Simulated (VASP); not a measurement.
# Shielding tensors and field gradients of LiCl, part 2 of 3

What are the shielding tensors of LiCl? The cell is of the wurtzite type, one of the forms listed for this formula, which need not be the common one. The start is a computed cell from the Materials Project.

VASP 6.6.1, plane waves and PAW; the level of theory is named at each step.

So far. Step 2 (Ground state): The cell has a gap of 5.52 eV on this mesh and a pressure of -2.7 GPa, which holds the misfit of the given cell and coordinates with this functional, and any error of cutoff, mesh and data sets.

## 3. Shielding tensors

This step: chemical shifts by linear response (GIPAW), LDA; plane waves and PAW (Cl, Li_sv) (VASP 6.6.1).

LCHIMAG computes the induced currents by linear response. It needs tightly converged orbitals and a cutoff well above the default; LEFG adds the field gradients at no cost.

Contents of INCAR:

```
SYSTEM = LiCl
PREC = Accurate
ENCUT = 700
EDIFF = 1E-09
NELM = 100
ISMEAR = 0
SIGMA = 0.01
LREAL = .FALSE.
ALGO = Normal
GGA = CA
NBANDS = 16
LWAVE = .FALSE.
LCHARG = .FALSE.
KPAR = 4
LCHIMAG = .TRUE.
LEFG = .TRUE.
DQ = 0.001
ICHIBARE = 1
LNMR_SYM_RED = .TRUE.
```

Contents of POSCAR:

```
LiCl
1.0
    3.9248822083      0.0000000000      0.0000000000
   -1.9624411042      3.3990476993      0.0000000000
    0.0000000000      0.0000000000      6.3571610000
Cl Li
2 2
Direct
    0.3333333333      0.6666666667      0.9989840000
    0.6666666667      0.3333333333      0.4989840000
    0.3333333333      0.6666666667      0.3760170000
    0.6666666667      0.3333333333      0.8760170000
```

Contents of KPOINTS:

```
Automatic mesh
0
Gamma
6 6 3
0 0 0
```

PAW data sets: Cl and Li_sv (LDA family, release 64).

Run with:

```bash
> mpirun -np 4 vasp_std
```

The program printed:

```text
[banner, memory and clock lines left out]
running    4 mpi-ranks, on    1 nodes
 distrk:  each k-point on    1 cores,    4 groups
 distr:  one band on    1 cores,    1 groups

 POSCAR found type information on POSCAR ClLi
 POSCAR found :  2 types and       4 ions
 LDA part: xc-table for (Slater(with rela. corr.)+CA(PZ))
 , standard interpolation
 POSCAR, INCAR and KPOINTS ok, starting setup
 FFT: planning ... GRIDC
 FFT: planning ... GRID_SOFT
 FFT: planning ... GRID
 WAVECAR not read
 entering main loop
       N       E                     dE             d eps       ncg     rms          rms(c)
DAV:   1     0.152063763972E+03    0.15206E+03   -0.10440E+04   448   0.146E+03
DAV:   2     0.773012765981E+00   -0.15129E+03   -0.14675E+03   568   0.285E+02
DAV:   3    -0.156455174763E+02   -0.16419E+02   -0.16372E+02   832   0.809E+01
DAV:   4    -0.162232562380E+02   -0.57774E+00   -0.57696E+00   672   0.168E+01
DAV:   5    -0.162553417009E+02   -0.32085E-01   -0.32083E-01   704   0.302E+00    0.316E+00
DAV:   6    -0.159908812952E+02    0.26446E+00   -0.47884E-01   592   0.330E+00    0.234E+00
DAV:   7    -0.159621341905E+02    0.28747E-01   -0.12231E-01   752   0.160E+00    0.125E+00
DAV:   8    -0.159631048522E+02   -0.97066E-03   -0.99456E-03   624   0.719E-01    0.158E-01
DAV:   9    -0.159632599686E+02   -0.15512E-03   -0.90788E-04   664   0.160E-01    0.671E-02
DAV:  10    -0.159634990081E+02   -0.23904E-03   -0.12520E-04   592   0.737E-02    0.749E-03
DAV:  11    -0.159635006009E+02   -0.15929E-05   -0.11639E-05   728   0.193E-02    0.438E-03
DAV:  12    -0.159635012486E+02   -0.64769E-06   -0.10671E-06   624   0.728E-03    0.826E-04
DAV:  13    -0.159635012514E+02   -0.27890E-08   -0.31097E-08   712   0.120E-03    0.231E-04
DAV:  14    -0.159635012521E+02   -0.69235E-09   -0.20957E-09   544   0.325E-04
ion   1
     0.0000000    -0.0000000    -0.0000000    -0.0354189    -0.0000000    -0.0000000
     0.0000382    -0.0000000    -0.0000000    -0.0354189    -0.0000000    -0.0000000
     0.0000526    -0.0000000    -0.0000000    -0.0354189    -0.0000000    -0.0000000
     0.0000724    -0.0000000    -0.0000000    -0.0354189    -0.0000000    -0.0000000
     0.0000997    -0.0000000    -0.0000000    -0.0354189    -0.0000000    -0.0000000

     0.0000000    -0.0000000    -0.0000000    -0.5623171    -0.0000000    -0.0000000
     0.0000382    -0.0000000    -0.0000000    -0.5623151    -0.0000000    -0.0000000
     0.0000526    -0.0000000    -0.0000000    -0.5623139    -0.0000000    -0.0000000
     0.0000724    -0.0000000    -0.0000000    -0.5623119    -0.0000000    -0.0000000
     0.0000997    -0.0000000    -0.0000000    -0.5623086    -0.0000000    -0.0000000

ion   2
     0.0000000    -0.0000000     0.0000000    -0.0354189    -0.0000000    -0.0000000
     0.0000382    -0.0000000     0.0000000    -0.0354189    -0.0000000    -0.0000000
     0.0000526    -0.0000000     0.0000000    -0.0354189    -0.0000000    -0.0000000
     0.0000724    -0.0000000     0.0000000    -0.0354189    -0.0000000    -0.0000000
     0.0000997    -0.0000000     0.0000000    -0.0354189    -0.0000000    -0.0000000

     0.0000000    -0.0000000     0.0000000    -0.5623171    -0.0000000    -0.0000000
     0.0000382    -0.0000000     0.0000000    -0.5623151    -0.0000000    -0.0000000
     0.0000526    -0.0000000     0.0000000    -0.5623139    -0.0000000    -0.0000000
     0.0000724    -0.0000000     0.0000000    -0.5623119    -0.0000000    -0.0000000
     0.0000997    -0.0000000     0.0000000    -0.5623086    -0.0000000    -0.0000000

ion   3
     0.0000000    -0.0000000     0.0000000    -0.0125497     0.0000000    -0.0000000
     0.0000222    -0.0000000     0.0000000    -0.0125497     0.0000000    -0.0000000
     0.0000306    -0.0000000     0.0000000    -0.0125497     0.0000000    -0.0000000
     0.0000422    -0.0000000     0.0000000    -0.0125497     0.0000000    -0.0000000
     0.0000581    -0.0000000     0.0000000    -0.0125497     0.0000000    -0.0000000

     0.0000000    -0.0000000     0.0000000    -0.0140526     0.0000000    -0.0000000
     0.0000222    -0.0000000     0.0000000    -0.0140526     0.0000000    -0.0000000
     0.0000306    -0.0000000     0.0000000    -0.0140526     0.0000000    -0.0000000
     0.0000422    -0.0000000     0.0000000    -0.0140526     0.0000000    -0.0000000
     0.0000581    -0.0000000     0.0000000    -0.0140526     0.0000000    -0.0000000

ion   4
     0.0000000    -0.0000000    -0.0000000    -0.0125497    -0.0000000    -0.0000000
     0.0000222    -0.0000000    -0.0000000    -0.0125497    -0.0000000    -0.0000000
     0.0000306    -0.0000000    -0.0000000    -0.0125497    -0.0000000    -0.0000000
     0.0000422    -0.0000000    -0.0000000    -0.0125497    -0.0000000    -0.0000000
     0.0000581    -0.0000000    -0.0000000    -0.0125497    -0.0000000    -0.0000000

     0.0000000    -0.0000000    -0.0000000    -0.0140526    -0.0000000    -0.0000000
     0.0000222    -0.0000000    -0.0000000    -0.0140526    -0.0000000    -0.0000000
     0.0000306    -0.0000000    -0.0000000    -0.0140526    -0.0000000    -0.0000000
     0.0000422    -0.0000000    -0.0000000    -0.0140526    -0.0000000    -0.0000000
     0.0000581    -0.0000000    -0.0000000    -0.0140526    -0.0000000    -0.0000000

   1 F= -.15963501E+02 E0= -.15963501E+02  d E =-.397722E-57
DAV:   1    -0.257613057880E+03   -0.25761E+03   -0.20865E-10   472   0.551E-05
DAV:   2    -0.257613057880E+03    0.68781E-11   -0.27879E-11   408   0.251E-05
BDIR= 1  IDIR= 2  IQ= -1
DAV:   1    -0.515203501868E+03   -0.51520E+03   -0.19501E-02  1064   0.803E-01
DAV:   2    -0.515203585969E+03   -0.84101E-04   -0.84101E-04  1104   0.206E-01
DAV:   3    -0.515203587424E+03   -0.14543E-05   -0.14544E-05  1392   0.250E-02
DAV:   4    -0.515203587441E+03   -0.17968E-07   -0.17955E-07  1136   0.265E-03
DAV:   5    -0.515203587442E+03   -0.31446E-09   -0.31988E-09  1272   0.342E-04
       N       E                     dE             d eps       ncg     rms
RMM:   1    -0.650085055278E+02   -0.65009E+02   -0.30867E+02  1509   0.836E+01
RMM:   2    -0.679099502410E+02   -0.29014E+01   -0.10677E+01  1711   0.161E+01
RMM:   3    -0.680473585711E+02   -0.13741E+00   -0.62319E-01  1707   0.488E+00
RMM:   4    -0.680617415371E+02   -0.14383E-01   -0.10559E-01  1786   0.194E+00
RMM:   5    -0.680625332611E+02   -0.79172E-03   -0.24424E-03  1768   0.282E-01
RMM:   6    -0.680625787722E+02   -0.45511E-04   -0.20168E-04  1837   0.654E-02
RMM:   7    -0.680625824074E+02   -0.36352E-05   -0.12734E-05  1805   0.170E-02
RMM:   8    -0.680625827089E+02   -0.30152E-06   -0.76999E-07  1758   0.383E-03
RMM:   9    -0.680625827230E+02   -0.14107E-07   -0.42826E-08  1527   0.926E-04
[...]
RLQ:   5    -0.214148981397E-01   -0.18476E-06   -0.52414E-07  1442   0.231E-03
RLQ:   6    -0.214149117004E-01   -0.13561E-07   -0.58209E-08  1392   0.675E-04
RLQ:   7    -0.214149126461E-01   -0.94572E-09   -0.20208E-09  1213   0.170E-04
BDIR= 3  IDIR= 1  IQ= -1
DAV:   1    -0.515220330946E+03   -0.51522E+03   -0.19522E-02  1048   0.803E-01
DAV:   2    -0.515220415257E+03   -0.84311E-04   -0.84311E-04  1112   0.208E-01
DAV:   3    -0.515220416711E+03   -0.14539E-05   -0.14539E-05  1392   0.245E-02
DAV:   4    -0.515220416731E+03   -0.20002E-07   -0.20012E-07  1128   0.277E-03
DAV:   5    -0.515220416731E+03   -0.39529E-09   -0.37488E-09  1304   0.360E-04
       N       E                     dE             d eps       ncg     rms
RMM:   1    -0.651202710602E+02   -0.65120E+02   -0.30810E+02  1523   0.837E+01
RMM:   2    -0.678980213233E+02   -0.27778E+01   -0.10332E+01  1757   0.163E+01
RMM:   3    -0.680442672585E+02   -0.14625E+00   -0.62001E-01  1736   0.505E+00
RMM:   4    -0.680607006569E+02   -0.16433E-01   -0.11131E-01  1830   0.202E+00
RMM:   5    -0.680615956767E+02   -0.89502E-03   -0.19362E-03  1792   0.281E-01
RMM:   6    -0.680616390420E+02   -0.43365E-04   -0.19820E-04  1850   0.678E-02
RMM:   7    -0.680616430625E+02   -0.40205E-05   -0.15753E-05  1813   0.187E-02
RMM:   8    -0.680616434085E+02   -0.34606E-06   -0.74323E-07  1761   0.376E-03
RMM:   9    -0.680616434207E+02   -0.12200E-07   -0.30787E-08  1580   0.914E-04
RMM:  10    -0.680616434216E+02   -0.89986E-09   -0.43367E-09  1490   0.286E-04
BDIR= 3  IDIR= 1  IQ=  0
DAV:   1    -0.515226105458E+03   -0.51523E+03   -0.30015E-10  1024   0.131E-04
DAV:   2    -0.515226105458E+03   -0.75033E-11   -0.59294E-11   872   0.587E-05
       N       E                     dE             d eps       ncg     rms
RMM:   1    -0.651353702640E+02   -0.65135E+02   -0.30815E+02  1522   0.837E+01
RMM:   2    -0.679172082191E+02   -0.27818E+01   -0.10346E+01  1757   0.163E+01
RMM:   3    -0.680634794720E+02   -0.14627E+00   -0.62028E-01  1733   0.505E+00
RMM:   4    -0.680799194761E+02   -0.16440E-01   -0.11131E-01  1821   0.202E+00
RMM:   5    -0.680808109333E+02   -0.89146E-03   -0.19052E-03  1777   0.280E-01
RMM:   6    -0.680808569934E+02   -0.46060E-04   -0.20689E-04  1842   0.682E-02
RMM:   7    -0.680808611607E+02   -0.41673E-05   -0.16015E-05  1802   0.187E-02
RMM:   8    -0.680808615006E+02   -0.33993E-06   -0.70172E-07  1734   0.366E-03
RMM:   9    -0.680808615120E+02   -0.11437E-07   -0.33037E-08  1557   0.918E-04
RMM:  10    -0.680808615129E+02   -0.90493E-09   -0.42766E-09  1471   0.284E-04
BDIR= 3  IDIR= 1  IQ=  1
DAV:   1    -0.515231708031E+03   -0.51523E+03   -0.19509E-02  1032   0.803E-01
DAV:   2    -0.515231792838E+03   -0.84807E-04   -0.84807E-04  1120   0.209E-01
DAV:   3    -0.515231794293E+03   -0.14550E-05   -0.14550E-05  1384   0.245E-02
DAV:   4    -0.515231794314E+03   -0.20423E-07   -0.20441E-07  1120   0.279E-03
DAV:   5    -0.515231794314E+03   -0.43644E-09   -0.38358E-09  1304   0.362E-04
       N       E                     dE             d eps       ncg     rms
RMM:   1    -0.651497000472E+02   -0.65150E+02   -0.30819E+02  1522   0.837E+01
RMM:   2    -0.679355499211E+02   -0.27858E+01   -0.10361E+01  1757   0.163E+01
RMM:   3    -0.680821834205E+02   -0.14663E+00   -0.62404E-01  1738   0.505E+00
RMM:   4    -0.680982970436E+02   -0.16114E-01   -0.11018E-01  1827   0.201E+00
RMM:   5    -0.680991757520E+02   -0.87871E-03   -0.18950E-03  1794   0.280E-01
RMM:   6    -0.680992213242E+02   -0.45572E-04   -0.20646E-04  1845   0.682E-02
RMM:   7    -0.680992254612E+02   -0.41369E-05   -0.15948E-05  1819   0.188E-02
RMM:   8    -0.680992257981E+02   -0.33695E-06   -0.68263E-07  1757   0.365E-03
RMM:   9    -0.680992258093E+02   -0.11186E-07   -0.32653E-08  1583   0.913E-04
RMM:  10    -0.680992258102E+02   -0.87958E-09   -0.41982E-09  1487   0.282E-04
BDIR= 3  IDIR= 2  IQ= -1
DAV:   1    -0.515203501868E+03   -0.51520E+03   -0.19501E-02  1064   0.803E-01
DAV:   2    -0.515203585969E+03   -0.84101E-04   -0.84101E-04  1104   0.206E-01
DAV:   3    -0.515203587424E+03   -0.14544E-05   -0.14544E-05  1392   0.250E-02
DAV:   4    -0.515203587441E+03   -0.17922E-07   -0.17955E-07  1136   0.265E-03
DAV:   5    -0.515203587442E+03   -0.35971E-09   -0.32018E-09  1272   0.342E-04
       N       E                     dE             d eps       ncg     rms
RMM:   1    -0.651642461217E+02   -0.65164E+02   -0.30844E+02  1504   0.837E+01
RMM:   2    -0.679227827826E+02   -0.27585E+01   -0.10306E+01  1724   0.164E+01
RMM:   3    -0.680677582744E+02   -0.14498E+00   -0.60040E-01  1678   0.498E+00
RMM:   4    -0.680834449176E+02   -0.15687E-01   -0.11049E-01  1778   0.201E+00
RMM:   5    -0.680843244899E+02   -0.87957E-03   -0.19066E-03  1723   0.278E-01
RMM:   6    -0.680843704911E+02   -0.46001E-04   -0.21294E-04  1804   0.698E-02
RMM:   7    -0.680843743878E+02   -0.38968E-05   -0.11944E-05  1708   0.169E-02
RMM:   8    -0.680843746787E+02   -0.29084E-06   -0.90979E-07  1691   0.408E-03
RMM:   9    -0.680843746923E+02   -0.13581E-07   -0.31559E-08  1449   0.888E-04
RMM:  10    -0.680843746931E+02   -0.87482E-09   -0.42317E-09  1397   0.288E-04
BDIR= 3  IDIR= 2  IQ=  0
DAV:   1    -0.515226105458E+03   -0.51523E+03   -0.30025E-10  1024   0.131E-04
DAV:   2    -0.515226105458E+03   -0.22737E-11   -0.60965E-11   872   0.587E-05
       N       E                     dE             d eps       ncg     rms
RMM:   1    -0.651613211169E+02   -0.65161E+02   -0.30840E+02  1505   0.837E+01
RMM:   2    -0.679194220584E+02   -0.27581E+01   -0.10301E+01  1724   0.164E+01
RMM:   3    -0.680642539009E+02   -0.14483E+00   -0.60021E-01  1679   0.498E+00
RMM:   4    -0.680799327409E+02   -0.15679E-01   -0.11044E-01  1776   0.201E+00
RMM:   5    -0.680808114885E+02   -0.87875E-03   -0.19037E-03  1720   0.278E-01
RMM:   6    -0.680808573039E+02   -0.45815E-04   -0.21225E-04  1796   0.697E-02
RMM:   7    -0.680808611881E+02   -0.38842E-05   -0.11919E-05  1708   0.169E-02
RMM:   8    -0.680808614779E+02   -0.28979E-06   -0.90595E-07  1677   0.406E-03
RMM:   9    -0.680808614914E+02   -0.13504E-07   -0.31288E-08  1445   0.884E-04
RMM:  10    -0.680808614923E+02   -0.86516E-09   -0.41980E-09  1390   0.286E-04
BDIR= 3  IDIR= 2  IQ=  1
DAV:   1    -0.515248537507E+03   -0.51525E+03   -0.19483E-02  1040   0.803E-01
DAV:   2    -0.515248622146E+03   -0.84639E-04   -0.84639E-04  1128   0.207E-01
DAV:   3    -0.515248623591E+03   -0.14454E-05   -0.14454E-05  1376   0.248E-02
DAV:   4    -0.515248623609E+03   -0.17651E-07   -0.17683E-07  1152   0.263E-03
DAV:   5    -0.515248623609E+03   -0.38347E-09   -0.32024E-09  1256   0.340E-04
       N       E                     dE             d eps       ncg     rms
RMM:   1    -0.651575781111E+02   -0.65158E+02   -0.30837E+02  1503   0.837E+01
RMM:   2    -0.679152037821E+02   -0.27576E+01   -0.10295E+01  1724   0.164E+01
RMM:   3    -0.680598766622E+02   -0.14467E+00   -0.60002E-01  1679   0.498E+00
RMM:   4    -0.680755485092E+02   -0.15672E-01   -0.11039E-01  1779   0.201E+00
RMM:   5    -0.680764264221E+02   -0.87791E-03   -0.19004E-03  1720   0.278E-01
RMM:   6    -0.680764720636E+02   -0.45641E-04   -0.21162E-04  1804   0.697E-02
RMM:   7    -0.680764759359E+02   -0.38724E-05   -0.11894E-05  1709   0.169E-02
RMM:   8    -0.680764762248E+02   -0.28885E-06   -0.90256E-07  1696   0.406E-03
RMM:   9    -0.680764762382E+02   -0.13439E-07   -0.31055E-08  1447   0.882E-04
RMM:  10    -0.680764762391E+02   -0.85734E-09   -0.41594E-09  1398   0.286E-04
       N       E                     dE             d eps       ncg     rms
RLQ:   1    -0.202352066826E-01   -0.20235E-01   -0.28531E-02  1388   0.648E-01
RLQ:   2    -0.213082850257E-01   -0.10731E-02   -0.44120E-03  1624   0.175E-01
RLQ:   3    -0.213560653258E-01   -0.47780E-04   -0.14501E-04  1553   0.340E-02
RLQ:   4    -0.213591777851E-01   -0.31125E-05   -0.10841E-05  1515   0.894E-03
RLQ:   5    -0.213593557621E-01   -0.17798E-06   -0.47055E-07  1277   0.195E-03
RLQ:   6    -0.213593662141E-01   -0.10452E-07   -0.43107E-08  1189   0.532E-04
RLQ:   7    -0.213593669008E-01   -0.68669E-09   -0.18280E-09   983   0.141E-04
```

Run time: 7.2 min. Hardware: 4 MPI ranks of Intel Xeon Platinum 8488C (Sapphire Rapids), shared host; peak memory 1.6 GiB.

(Continued in part 3 of 3.)

[Lines on the potential files, build, host, timing and source positions are cut from VASP's logs without a mark.]

[Logs are printed without paths, hosts, clocks, repeated set-up lines and the standing remarks that a program may print on its own settings, such as how far it seeks lower states.]

[Hosts, paths, dates, database ids (printed as entryN), source tags and the programs' standing remarks are cut or masked in the printed files.]
